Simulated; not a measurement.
Steps from a short run of molecular dynamics on a 2×2×1 supercell (16 atoms) of BiB2Sb (ordering on zincblende), relaxed with r2SCAN; forces from PBE, 2×2×2 mesh, Fermi-Dirac smearing of 0.146 eV, constant energy and volume (NVE), started at 1700 K. Classical nuclei, no spin polarisation; a few dozen steps show the first response, not equilibrium. The structure comes from a prototype and may be hypothetical.

Cell vectors in Å:
```
7.5864 0.0000 0.0000
0.0000 7.5864 0.0000
0.0000 0.0000 5.3646
```

Q: At 20 fs positions (Å), velocities (Å/fs) and forces (eV/Å) are
```
Sb -0.0036 -0.0688  0.0307   -0.0013 -0.0022  0.0015   -1.6377  1.5549 -0.2269
B   0.0060  2.0018  4.1709    0.0019 -0.0192 -0.0085    0.2476 -2.0231 -0.8208
Bi  1.8843  1.9912  2.6706   -0.0008  0.0046 -0.0008   -0.4059 -0.4853 -0.4710
B   1.8207 -0.0813  1.1940   -0.0047  0.0020  0.0065   -0.0287  0.9225  1.2994
Sb  0.0004  3.7438  0.0191   -0.0007 -0.0005  0.0011   -0.7331  1.9374 -0.3147
B  -0.1224  5.7510  4.1027    0.0056 -0.0069 -0.0009    1.4366 -1.2005 -0.1838
Bi  1.8808  5.6795  2.5924   -0.0011 -0.0003 -0.0041   -0.4810  0.5071  1.3336
B   1.8343  3.9459  1.1451    0.0089 -0.0012 -0.0011    1.2369 -1.1884  0.5606
Sb  3.6846  0.0064  0.1007   -0.0051  0.0005  0.0038    0.7382  0.0542 -1.8251
B   3.6574  1.9617  4.1603    0.0021 -0.0142 -0.0053    1.1664 -1.6431 -0.8080
Bi  5.7586  1.9058  2.7304    0.0030  0.0010  0.0026   -1.2714  1.1041  0.1934
B   5.5041  0.0891  1.3828    0.0032 -0.0039  0.0014    1.4464 -0.9098 -0.5381
Sb  3.8364  3.7254 -0.0517    0.0013 -0.0015 -0.0022   -1.1635  2.3730  0.2894
B   3.7766  5.7479  3.9661   -0.0005 -0.0013  0.0028    0.0055 -0.5420  1.0394
Bi  5.7214  5.6677  2.6880    0.0012 -0.0007  0.0001   -1.0759  1.0872 -0.3431
B   5.6592  3.9891  1.1495    0.0035 -0.0028 -0.0005    0.5197 -1.5482  0.8156
```
Where are the atoms one step (1 fs) later, and what forces do they feel?

A:
```
Sb -0.0049 -0.0710  0.0321   -1.6269  1.4716 -0.2661
B   0.0080  1.9816  4.1620    0.2587 -1.6987 -0.5843
Bi  1.8834  1.9958  2.6698   -0.3685 -0.5546 -0.4801
B   1.8160 -0.0789  1.2010   -0.0073  0.9613  1.2495
Sb -0.0003  3.7433  0.0202   -0.6189  1.6901 -0.4547
B  -0.1161  5.7436  4.1017    1.3900 -1.1534 -0.1723
Bi  1.8797  5.6792  2.5883   -0.4286  0.4994  1.4069
B   1.8438  3.9442  1.1442    1.1162 -1.1888  0.5112
Sb  3.6795  0.0069  0.1044    0.7924 -0.0037 -1.8043
B   3.6600  1.9468  4.1546    1.1661 -1.4260 -0.6974
Bi  5.7616  1.9068  2.7330   -1.3215  1.0141  0.1089
B   5.5079  0.0849  1.3839    1.3899 -0.8473 -0.5541
Sb  3.8376  3.7239 -0.0539   -1.1304  2.2260  0.2130
B   3.7761  5.7464  3.9694   -0.0036 -0.5378  1.0026
Bi  5.7226  5.6670  2.6881   -1.0738  1.0707 -0.3105
B   5.6630  3.9856  1.1493    0.4661 -1.5231  0.8317
```
The temperature goes from 808.1 to 862.8 K.

Q: At 22 fs positions (Å), velocities (Å/fs) and forces (eV/Å) are
```
Sb -0.0064 -0.0730  0.0336   -0.0015 -0.0020  0.0015   -1.6051  1.3756 -0.3046
B   0.0102  1.9600  4.1526    0.0023 -0.0223 -0.0096    0.2684 -1.3718 -0.3512
Bi  1.8826  2.0004  2.6690   -0.0009  0.0046 -0.0008   -0.3247 -0.6265 -0.4834
B   1.8113 -0.0757  1.2092   -0.0047  0.0037  0.0087    0.0142  0.9978  1.1876
Sb -0.0011  3.7430  0.0213   -0.0008 -0.0003  0.0010   -0.4927  1.4427 -0.5857
B  -0.1087  5.7352  4.1006    0.0081 -0.0089 -0.0012    1.3312 -1.0954 -0.1603
Bi  1.8787  5.6789  2.5843   -0.0011 -0.0003 -0.0040   -0.3705  0.4869  1.4777
B   1.8542  3.9414  1.1438    0.0108 -0.0033 -0.0002    0.9816 -1.1808  0.4610
Sb  3.6745  0.0074  0.1080   -0.0050  0.0005  0.0035    0.8463 -0.0669 -1.7732
B   3.6636  1.9306  4.1484    0.0041 -0.0167 -0.0065    1.1566 -1.1950 -0.5865
Bi  5.7645  1.9079  2.7356    0.0029  0.0011  0.0026   -1.3689  0.9156  0.0182
B   5.5130  0.0798  1.3845    0.0057 -0.0054  0.0004    1.3238 -0.7762 -0.5694
Sb  3.8388  3.7227 -0.0561    0.0011 -0.0012 -0.0022   -1.0869  2.0670  0.1356
B   3.7756  5.7444  3.9736   -0.0005 -0.0022  0.0046   -0.0128 -0.5303  0.9589
Bi  5.7237  5.6664  2.6882    0.0011 -0.0006  0.0001   -1.0654  1.0480 -0.2727
B   5.6671  3.9808  1.1500    0.0043 -0.0055  0.0010    0.4049 -1.4907  0.8482
```
Where are the atoms one step (1 fs) later, and what forces do they feel?

A:
```
Sb -0.0080 -0.0750  0.0350   -1.5720  1.2680 -0.3415
B   0.0126  1.9371  4.1429    0.2761 -1.0498 -0.1281
Bi  1.8817  2.0050  2.6682   -0.2746 -0.7000 -0.4796
B   1.8065 -0.0715  1.2185    0.0353  1.0303  1.1142
Sb -0.0019  3.7428  0.0223   -0.3572  1.2006 -0.7045
B  -0.1000  5.7258  4.0993    1.2603 -1.0270 -0.1480
Bi  1.8776  5.6786  2.5804   -0.3071  0.4695  1.5449
B   1.8654  3.9376  1.1438    0.8355 -1.1633  0.4118
Sb  3.6696  0.0078  0.1115    0.8992 -0.1346 -1.7328
B   3.6683  1.9133  4.1416    1.1366 -0.9555 -0.4790
Bi  5.7673  1.9090  2.7382   -1.4122  0.8100 -0.0772
B   5.5193  0.0741  1.3846    1.2485 -0.6975 -0.5832
Sb  3.8399  3.7216 -0.0583   -1.0326  1.9006  0.0597
B   3.7751  5.7419  3.9786   -0.0219 -0.5195  0.9084
Bi  5.7247  5.6659  2.6883   -1.0510  1.0194 -0.2300
B   5.6717  3.9746  1.1514    0.3371 -1.4513  0.8648
```
The temperature goes from 920.1 to 977.4 K.

The PBE dynamics run behind this (16 atoms in its input) took 2.1 min (wall time) on 4 threads (processor not recorded). Launch command: `dft run input.yaml --threads 4 --pin off --max-ram 3686MiB --backend cpu --events-out ev --progress --plain --runs-dir out`. The program was a development build.
